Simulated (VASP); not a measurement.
# InP (F-43m) in VASP: a series of runs

One crystal, InP, is run at these levels: PBEsol; tasks: relaxation of cell and atoms.

All numbers are computed with VASP 6.6.1; they aren't measurements. Logs are shortened: lines on timing, memory, paths and dates and some standing lists are left out, and cuts for length are marked.

### 1 The crystal as given

Symmetry: F-43m, No. 216, cubic system. Conventional cell: a = 5.861 Å, b = 5.861 Å, c = 5.861 Å, α = 90.00°, β = 90.00°, γ = 90.00°. Around In (site symmetry -43m) lie 4 P at 2.54 Å. Around P (site symmetry -43m) lie 4 In at 2.54 Å.

The cell was built by a generator and needn't be a form met in nature.

### 2 Relaxation of cell and atoms, PBEsol

Input file INCAR:

```
PREC = Accurate
ENCUT = 600
EDIFF = 1E-6
ISMEAR = 0
SIGMA = 0.03
LREAL = F
LASPH = T
NELM = 80
ALGO = Normal
ISIF = 3
LWAVE = F
LCHARG = F
GGA = PS
IBRION = 2
NSW = 90
EDIFFG = -0.01
```

Input file KPOINTS:

```
Automatic mesh
0
Gamma
  8 8 8
```

Input file POSCAR:

```
InP
1.0
    0.0000000000      2.9305000000      2.9305000000
    2.9305000000      0.0000000000      2.9305000000
    2.9305000000      2.9305000000      0.0000000000
In P
1 1
Direct
    0.0000000000      0.0000000000      0.0000000000
    0.2500000000      0.2500000000      0.2500000000
```

Potentials or basis: VASP PAW PBE potentials, release 64 (In_d, P).

The run is started by

```console
cat potpaw_PBE.64/In_d/POTCAR potpaw_PBE.64/P/POTCAR > POTCAR
mpirun -np 1 vasp_std > vasp.out
```

OUTCAR:

```text
PREC = Accurate
   ENCUT = 600
   EDIFF = 1E-6
   ISMEAR = 0
   LREAL = F
   LASPH = T
   NELM = 80
   ISIF = 3
   GGA = PS
   IBRION = 2
   NSW = 90
   EDIFFG = -0.01

 ion  position               nearest neighbor table
   1  0.000  0.000  0.000-   2 2.54   2 2.54   2 2.54   2 2.54
   2  0.250  0.250  0.250-   1 2.54   1 2.54   1 2.54   1 2.54

  LATTYP: Found a face centered cubic cell.
 ALAT       =     5.8610000000

  Lattice vectors:

 A1 = (   0.0000000000,   2.9305000000,   2.9305000000)
 A2 = (   2.9305000000,   0.0000000000,   2.9305000000)
 A3 = (   2.9305000000,   2.9305000000,   0.0000000000)

Analysis of symmetry for initial positions (statically):
=====================================================================
 Subroutine PRICEL returns:
 Original cell was already a primitive cell.

 Routine SETGRP: Setting up the symmetry group for a
 face centered cubic supercell.

 Subroutine GETGRP returns: Found 24 space group operations
 (whereof 24 operations were pure point group operations)
 out of a pool of 48 trial point group operations.

The static configuration has the point symmetry T_d .

Analysis of symmetry for dynamics (positions and initial velocities):
=====================================================================
 Subroutine PRICEL returns:
 Original cell was already a primitive cell.

 Routine SETGRP: Setting up the symmetry group for a
 face centered cubic supercell.

 Subroutine GETGRP returns: Found 24 space group operations
 (whereof 24 operations were pure point group operations)
 out of a pool of 48 trial point group operations.

The dynamic configuration has the point symmetry T_d .

 Subroutine INISYM returns: Found 24 space group operations
 (whereof 24 operations are pure point group operations),
 and found     1 'primitive' translations

----------------------------------------------------------------------------------------

                                     Primitive cell

  volume of cell :      50.3333

  direct lattice vectors                    reciprocal lattice vectors
     0.000000000  2.930500000  2.930500000    -0.170619348  0.170619348  0.170619348
     2.930500000  0.000000000  2.930500000     0.170619348 -0.170619348  0.170619348
     2.930500000  2.930500000  0.000000000     0.170619348  0.170619348 -0.170619348

  length of vectors
     4.144352845  4.144352845  4.144352845     0.295521380  0.295521380  0.295521380

  position of ions in fractional coordinates (direct lattice)
     0.000000000  0.000000000  0.000000000
     0.250000000  0.250000000  0.250000000

  ion indices of the primitive-cell ions
   primitive index   ion index
                 1           1
                 2           2

----------------------------------------------------------------------------------------

 KPOINTS: Automatic mesh

Automatic generation of k-mesh.
 Grid dimensions read from file:
 generate k-points for:    8    8    8

 Generating k-lattice:

  Cartesian coordinates                     Fractional coordinates (reciprocal lattice)
    -0.021327419  0.021327419  0.021327419     0.125000000  0.000000000  0.000000000
     0.021327419 -0.021327419  0.021327419     0.000000000  0.125000000  0.000000000
     0.021327419  0.021327419 -0.021327419     0.000000000  0.000000000  0.125000000

  Length of vectors
     0.036940172  0.036940172  0.036940172

  Shift w.r.t. Gamma in fractional coordinates (k-lattice)
     0.000000000  0.000000000  0.000000000

 Subroutine IBZKPT returns following result:
 ===========================================

 Found     29 irreducible k-points:

 Following reciprocal coordinates:
            Coordinates               Weight
  0.000000  0.000000  0.000000      1.000000
  0.125000  0.000000  0.000000      8.000000
  0.250000  0.000000  0.000000      8.000000
  0.375000  0.000000  0.000000      8.000000
  0.500000  0.000000  0.000000      4.000000
  0.125000  0.125000  0.000000      6.000000
[... 16 lines left out ...]
  0.500000  0.250000  0.125000     48.000000
 -0.375000  0.250000  0.125000     24.000000
 [... further k-points ...]
   k-points           NKPTS =     29   k-points in BZ     NKDIM =     29   number of bands    NBANDS=     13
   number of dos      NEDOS =    301   number of ions     NIONS =      2
   total plane-waves  NPLWV =  46656
   dimension x,y,z NGX =    36 NGY =   36 NGZ =   36
   dimension x,y,z NGXF=    72 NGYF=   72 NGZF=   72
   ions per type =               1   1
   NGX,Y,Z   is equivalent  to a cutoff of  14.44, 14.44, 14.44 a.u.
   NGXF,Y,Z  is equivalent  to a cutoff of  28.88, 28.88, 28.88 a.u.
 SYSTEM =  unknown system
   PREC   = accura    normal or accurate (medium, high low for compatibility)
   ISTART =      0    job   : 0-new  1-cont  2-samecut
   ICHARG =      2    charge: 1-file 2-atom 10-const
   ISPIN  =      1    spin polarized calculation?
   LNONCOLLINEAR =      F non collinear calculations
   LSORBIT =      F    spin-orbit coupling
   LASPH  =      T    aspherical Exc in radial PAW
   ENCUT  =  600.0 eV  44.10 Ry    6.64 a.u.   8.28  8.28  8.28*2*pi/ulx,y,z
   NELM   =     80;   NELMIN=  2; NELMDL= -5     # of ELM steps
   EDIFF  = 0.1E-05   stopping-criterion for ELM
   LREAL  =      F    real-space projection
   EDIFFG = -.1E-01   stopping-criterion for IOM
   NSW    =     90    number of steps for IOM
   IBRION =      2    ionic relax: 0-MD 1-quasi-New 2-CG
   NFREE  =      1    steps in history (QN), initial steepest desc. (CG)
   ISIF   =      3    stress and relaxation
   ISYM   =      2    0-nonsym 1-usesym 2-fastsym
   POTIM  = 0.5000    time-step for ionic-motion
   TEBEG  =    0.0;   TEEND  =   0.0 temperature during run
   PSTRESS=    0.0 pullay stress
   NELECT =      18.0000    total number of electrons
   NUPDOWN=      -1.0000    fix difference up-down
   EMIN   =  10.00;   EMAX   =-10.00  energy-range for DOS
   EFERMI =   0.00;   METHOD = LEGACY
   ISMEAR =     0;   SIGMA  =   0.03  broadening in eV -4-tet -1-fermi 0-gaus
   EFERMI_NEDOS =   21; number of points for ismear=-14 and -15
   IALGO  =     38    algorithm
   IMIX   =      4    mixing-type and parameters
     AMIX     =   0.40;   BMIX     =  1.00
     AMIX_MAG =   1.60;   BMIX_MAG =  1.00
  volume/ion in A,a.u.               =      25.17       169.83
  Fermi-wavevector in a.u.,A,eV,Ry     =   1.162021  2.195901 18.371846  1.350293
  Thomas-Fermi vector in A             =   2.298587
   LORBIT       =      0    0 simple, 1 ext, 2 COOP (PROOUT), +10 PAW based schemes
   GGA     = PS    functional components
   LHFCALC =     F    Hartree Fock is set to
   AEXX    =    0.0000 exact exchange contribution
   IVDW    =     0    specifies the selected vdW correction
   LEPSILON=     F    determine dielectric tensor
   LRPA    =     F    only Hartree local field effects (RPA)
 conjugate gradient relaxation of ions
 non-spin polarized calculation
 Gauss-broadening in eV      SIGMA  =   0.03
  energy-cutoff  :      600.00
  volume of cell :       50.33
 maximum number of plane-waves:      1700
 NGX is ok and might be reduce to    36
   NGX = 17   NGY = 17   NGZ = 17

--------------------------------------- Ionic step        1  -------------------------------------------

 number of electron      17.9999998 magnetization

 Free energy of the ion-electron system (eV)
  ---------------------------------------------------
  ext. energy  EPLUGINS =         0.00000000
  ---------------------------------------------------
  free energy    TOTEN  =        -9.15420227 eV

  energy without entropy =       -9.15420227  energy(sigma->0) =       -9.15420227

------------------------ aborting loop because EDIFF is reached ----------------------------------------

  FORCE on cell =-STRESS in cart. coord.  units (eV):
  Direction    XX          YY          ZZ          XY          YZ          ZX
  --------------------------------------------------------------------------------------
  -------------------------------------------------------------------------------------
  Total        0.1927368      0.1927368      0.1927368      0.0000000      0.0000000      0.0000000
  in kB        6.1350783      6.1350783      6.1350783      0.0000000      0.0000000      0.0000000
  external PRESSURE =       6.1350783 kB  Pullay stress =       0.0000000 kB
[... 57 lines left out ...]
  energy  without entropy=       -9.1548196707  energy(sigma->0) =       -9.15481967

--------------------------------------- Ionic step        3  -------------------------------------------

 number of electron      17.9999998 magnetization

 Free energy of the ion-electron system (eV)
  ---------------------------------------------------
  ext. energy  EPLUGINS =         0.00000000
  ---------------------------------------------------
  free energy    TOTEN  =        -9.15507187 eV

  energy without entropy =       -9.15507187  energy(sigma->0) =       -9.15507187

 E-fermi :   5.1924     XC(G=0):  -9.4390

 val. band max:        4.9938460224   @ k =   0.0000   0.0000   0.0000
 cond. band min:       5.5600274206   @ k =   0.0000   0.0000   0.0000
 fundamental gap:      0.5661813982
 Fermi energy:         5.1923669079

 k-point     1 :       0.0000    0.0000    0.0000
  band No.  band energies     occupation
      1      -9.1376      2.00000
      2      -9.1376      2.00000
      3      -9.1376      2.00000
      4      -8.9876      2.00000
      5      -8.9876      2.00000
      6      -6.4923      2.00000
      7       4.9938      2.00000
      8       4.9938      2.00000
      9       4.9938      2.00000
     10       5.5600      0.00000
     11       9.0098      0.00000
     12       9.0098      0.00000
     13       9.0098      0.00000
[... 353 lines left out ...]
 k-point    24 :      -0.3750    0.2500    0.1250
  band No.  band energies     occupation
      1      -9.2687      2.00000
      2      -9.0900      2.00000
      3      -9.0701      2.00000
      4      -8.9931      2.00000
      5      -8.9748      2.00000
      6      -4.4547      2.00000
      7      -0.5732      2.00000
      8       2.2830      2.00000
      9       3.3562      2.00000
     10       8.0707      0.00000
     11       9.0722      0.00000
     12      10.7919      0.00000
     13      12.1029      0.00000

 [... further k-points ...]

------------------------ aborting loop because EDIFF is reached ----------------------------------------

  FORCE on cell =-STRESS in cart. coord.  units (eV):
  Direction    XX          YY          ZZ          XY          YZ          ZX
  --------------------------------------------------------------------------------------
  -------------------------------------------------------------------------------------
  Total       -0.0027194     -0.0027194     -0.0027194      0.0000000      0.0000000     -0.0000000
  in kB       -0.0857854     -0.0857854     -0.0857854      0.0000000      0.0000000     -0.0000000
  external PRESSURE =      -0.0857854 kB  Pullay stress =       0.0000000 kB
[... 17 lines left out ...]
  FREE ENERGIE OF THE ION-ELECTRON SYSTEM (eV)
  ---------------------------------------------------
  free  energy   TOTEN  =        -9.1550718674 eV

  energy  without entropy=       -9.1550718674  energy(sigma->0) =       -9.15507187

 reached required accuracy - stopping structural energy minimisation
```

Run time: 22 s. Hardware: 1 thread of Intel Xeon 6975P-C (Granite Rapids), shared host; peak memory 0.22 GiB.

What came out:

- Free energy: -9.1551 eV
- Relaxed volume: 25.39 Å³/atom
- Relaxed cell: a = 4.157 Å, b = 4.157 Å, c = 4.157 Å, α = 60.00°, β = 60.00°, γ = 60.00°
- Space group after relaxing (to 0.05 Å): F-43m (No. 216)
- Energy gained by relaxing: 0.4 meV/atom
- Ionic steps: 3
- Pressure after relaxing: 0.0 GPa
- Band gap on the k mesh: 0.57 eV, direct

Step by step:
```csv
step,energy change (eV),largest force (eV/Å),pressure (GPa),volume (Å³)
1,0.0000,0.0000,0.61,50.33
2,-0.0006,0.0000,-0.30,51.04
3,-0.0009,0.0000,-0.01,50.79
```

Final structure:
```cif
data_structure
_symmetry_space_group_name_H-M 'P 1'
_symmetry_Int_Tables_number 1
_cell_length_a 4.1568
_cell_length_b 4.1568
_cell_length_c 4.1568
_cell_angle_alpha 60.000
_cell_angle_beta 60.000
_cell_angle_gamma 60.000
_cell_volume 50.79
loop_
_atom_site_label
_atom_site_type_symbol
_atom_site_fract_x
_atom_site_fract_y
_atom_site_fract_z
_atom_site_occupancy
In1 In 0.00000 0.00000 0.00000 1
P1 P 0.25000 0.25000 0.25000 1
```

Caveat: the PAW data sets were made with another functional, which shifts forces and pressure a little; spin-orbit coupling is left out, which moves the levels of the heavy elements. As with any semilocal functional, this PBEsol gap is likely too small.

### 3 Relaxation of cell and atoms, PBEsol

This run uses another cell than the first one, of 25.39 Å³/atom, 1.009 times its volume.

INCAR: that of step 2 with these lines changed.

```diff
@@ -2,3 +2,3 @@
 ENCUT = 600
-EDIFF = 1E-6
+EDIFF = 1E-7
 ISMEAR = 0
@@ -15,2 +15,2 @@
 NSW = 90
-EDIFFG = -0.01
+EDIFFG = -0.005
```

KPOINTS is that of step 2.

Input file POSCAR:

```
InP                                     
1.0
   -0.0000000000      2.9393308163      2.9393308163
    2.9393308163      0.0000000000      2.9393308163
    2.9393308163      2.9393308163      0.0000000000
  In              P             
     1     1
Direct
     0.0000000000000000    0.0000000000000000    0.0000000000000000
     0.2500000000000000    0.2500000000000000    0.2500000000000000
```

Potentials or basis: VASP PAW PBE potentials, release 64 (In_d, P).

The run is started by

```console
cat potpaw_PBE.64/In_d/POTCAR potpaw_PBE.64/P/POTCAR > POTCAR
mpirun -np 1 vasp_std > vasp.out
```

Run time: 10 s. Hardware: 1 thread of Intel Xeon 6975P-C (Granite Rapids), shared host; peak memory 0.2 GiB.

Results (log left out):

* Free energy: -9.1551 eV
* Pressure after relaxing: 0.0 GPa
* Band gap on the k mesh: 0.57 eV, direct

Final structure:
```xyz
2
Lattice="0.0000 2.9393 2.9393 2.9393 0.0000 2.9393 2.9393 2.9393 0.0000" Properties=species:S:1:pos:R:3 pbc="T T T"
In    0.0000    0.0000    0.0000
P     1.4697    1.4697    1.4697
```

Levels at points of the mesh, in eV from the valence-band top:
```csv
k point,band 7,band 8,band 9,band 10,band 11,band 12
"(0.00, 0.00, 0.00)",0.00,0.00,0.00,0.57,4.02,4.02
"(0.50, 0.00, 0.00)",-5.75,-0.97,-0.97,1.38,4.73,4.73
"(0.50, 0.50, 0.00)",-5.78,-2.32,-2.32,1.65,2.17,9.04
```

Caveat: the relaxation stopped at its first step, so nothing moved; the PAW data sets were made with another functional, which shifts forces and pressure a little; spin-orbit coupling is left out, which moves the levels of the heavy elements.
